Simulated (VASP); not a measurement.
# Rb: generalised stacking fault

Rb, P6_3/mmc (no. 194), 8 atoms in the cell. PBE, constrained relaxations along a path; PAW potentials Rb_sv (PBE set).

Path: generalised stacking fault, a/3<10-10> on (0001); Layers in the cell: 8.

## Input

INCAR:
```
ALGO = Normal
EDIFF = 1E-6
EDIFFG = -0.02
ENCUT = 250
IBRION = 2
ISIF = 2
ISMEAR = 1
ISYM = 2
KPAR = 8
LASPH = True
LCHARG = False
LREAL = False
LWAVE = False
NELM = 100
NSW = 100
POTIM = 0.5
PREC = Normal
SIGMA = 0.2
```

KPOINTS:
```
k-points
0
Gamma
  10 10 2
```

POSCAR.step1:
```
Rb
1.0
    5.0882069760      0.0000000000      0.0000000000
    2.5441034880      4.4065165009      0.0000000000
    0.0000000000      0.0000000000     33.7682319200
Rb
8
Selective dynamics
Direct
   -0.3333333333      0.6666666667      0.0000000000  F F T
    0.0000000000      0.0000000000      0.1250000000  F F T
   -0.3333333333      0.6666666667      0.2500000000  F F T
    0.0000000000      0.0000000000      0.3750000000  F F T
   -0.3333333333      0.6666666667      0.5000000000  F F T
    0.0000000000      0.0000000000      0.6250000000  F F T
   -0.3333333333      0.6666666667      0.7500000000  F F T
    0.0000000000      0.0000000000      0.8750000000  F F T
```

POSCAR.step2:
```
Rb
1.0
    5.0882069760      0.0000000000      0.0000000000
    2.5441034880      4.4065165009      0.0000000000
   -0.5088206976     -0.2937677667     33.7682319200
Rb
8
Selective dynamics
Direct
   -0.3333333333      0.6666666667      0.0000000000  F F T
    0.0083333333      0.0083333333      0.1250000000  F F T
   -0.3166666667      0.6833333333      0.2500000000  F F T
    0.0250000000      0.0250000000      0.3750000000  F F T
   -0.3000000000      0.7000000000      0.5000000000  F F T
    0.0416666667      0.0416666667      0.6250000000  F F T
   -0.2833333333      0.7166666667      0.7500000000  F F T
    0.0583333333      0.0583333333      0.8750000000  F F T
```

POSCAR.step3:
```
Rb
1.0
    5.0882069760      0.0000000000      0.0000000000
    2.5441034880      4.4065165009      0.0000000000
   -1.0176413952     -0.5875355335     33.7682319200
Rb
8
Selective dynamics
Direct
   -0.3333333333      0.6666666667      0.0000000000  F F T
    0.0166666667      0.0166666667      0.1250000000  F F T
   -0.3000000000      0.7000000000      0.2500000000  F F T
    0.0500000000      0.0500000000      0.3750000000  F F T
   -0.2666666667      0.7333333333      0.5000000000  F F T
    0.0833333333      0.0833333333      0.6250000000  F F T
   -0.2333333333      0.7666666667      0.7500000000  F F T
    0.1166666667      0.1166666667      0.8750000000  F F T
```

POSCAR.step4:
```
Rb
1.0
    5.0882069760      0.0000000000      0.0000000000
    2.5441034880      4.4065165009      0.0000000000
   -1.2720517440     -0.7344194168     33.7682319200
Rb
8
Selective dynamics
Direct
   -0.3333333333      0.6666666667      0.0000000000  F F T
    0.0208333333      0.0208333333      0.1250000000  F F T
   -0.2916666667      0.7083333333      0.2500000000  F F T
    0.0625000000      0.0625000000      0.3750000000  F F T
   -0.2500000000      0.7500000000      0.5000000000  F F T
    0.1041666667      0.1041666667      0.6250000000  F F T
   -0.2083333333      0.7916666667      0.7500000000  F F T
    0.1458333333      0.1458333333      0.8750000000  F F T
```

POSCAR.step5:
```
Rb
1.0
    5.0882069760      0.0000000000      0.0000000000
    2.5441034880      4.4065165009      0.0000000000
   -1.5264620928     -0.8813033002     33.7682319200
Rb
8
Selective dynamics
Direct
   -0.3333333333      0.6666666667      0.0000000000  F F T
    0.0250000000      0.0250000000      0.1250000000  F F T
   -0.2833333333      0.7166666667      0.2500000000  F F T
    0.0750000000      0.0750000000      0.3750000000  F F T
   -0.2333333333      0.7666666667      0.5000000000  F F T
    0.1250000000      0.1250000000      0.6250000000  F F T
   -0.1833333333      0.8166666667      0.7500000000  F F T
    0.1750000000      0.1750000000      0.8750000000  F F T
```

POSCAR.step6:
```
Rb
1.0
    5.0882069760      0.0000000000      0.0000000000
    2.5441034880      4.4065165009      0.0000000000
   -2.0352827904     -1.1750710669     33.7682319200
Rb
8
Selective dynamics
Direct
   -0.3333333333      0.6666666667      0.0000000000  F F T
    0.0333333333      0.0333333333      0.1250000000  F F T
   -0.2666666667      0.7333333333      0.2500000000  F F T
    0.1000000000      0.1000000000      0.3750000000  F F T
   -0.2000000000      0.8000000000      0.5000000000  F F T
    0.1666666667      0.1666666667      0.6250000000  F F T
   -0.1333333333      0.8666666667      0.7500000000  F F T
    0.2333333333      0.2333333333      0.8750000000  F F T
```

POSCAR.step7:
```
Rb
1.0
    5.0882069760      0.0000000000      0.0000000000
    2.5441034880      4.4065165009      0.0000000000
   -2.5441034880     -1.4688388336     33.7682319200
Rb
8
Selective dynamics
Direct
   -0.3333333333      0.6666666667      0.0000000000  F F T
    0.0416666667      0.0416666667      0.1250000000  F F T
   -0.2500000000      0.7500000000      0.2500000000  F F T
    0.1250000000      0.1250000000      0.3750000000  F F T
   -0.1666666667      0.8333333333      0.5000000000  F F T
    0.2083333333      0.2083333333      0.6250000000  F F T
   -0.0833333333      0.9166666667      0.7500000000  F F T
    0.2916666667      0.2916666667      0.8750000000  F F T
```

Commands (each step's output is kept before the next begins):
```
cat potpaw_PBE.64/Rb_sv/POTCAR > POTCAR
# POSCAR: c tilted by 0 of a/3<10-10> on (0001)
cp POSCAR.step1 POSCAR
mpirun -np 8 vasp_std > vasp.out
# POSCAR: c tilted by 0.2 of a/3<10-10> on (0001)
cp POSCAR.step2 POSCAR
mpirun -np 8 vasp_std > vasp.out
# POSCAR: c tilted by 0.4 of a/3<10-10> on (0001)
cp POSCAR.step3 POSCAR
mpirun -np 8 vasp_std > vasp.out
# POSCAR: c tilted by 0.5 of a/3<10-10> on (0001)
cp POSCAR.step4 POSCAR
mpirun -np 8 vasp_std > vasp.out
# POSCAR: c tilted by 0.6 of a/3<10-10> on (0001)
cp POSCAR.step5 POSCAR
mpirun -np 8 vasp_std > vasp.out
# POSCAR: c tilted by 0.8 of a/3<10-10> on (0001)
cp POSCAR.step6 POSCAR
mpirun -np 8 vasp_std > vasp.out
# POSCAR: c tilted by 1 of a/3<10-10> on (0001)
cp POSCAR.step7 POSCAR
mpirun -np 8 vasp_std > vasp.out
```

## Result

- Unstable fault energy (mJ/m²): 6
- Energy at the end of the slip (mJ/m²): -1
- Ionic steps, all stages: 7
- Electronic steps, all stages: 89

Energy along the slip:

| Share of the slip | Fault energy (mJ/m²) |
|---|---|
| 0 | 0 |
| 0.2 | 2 |
| 0.4 | 5 |
| 0.5 | 6 |
| 0.6 | 5 |
| 0.8 | 2 |
| 1 | -1 |

Limits: the faults repeat once a cell, and the in-plane lattice is that of the given cell.

VASP 6.6.1 took 352 s on 8 cores (Intel Xeon Platinum 8259CL @ 2.50GHz (Skylake/Cascade Lake)), a shared host.
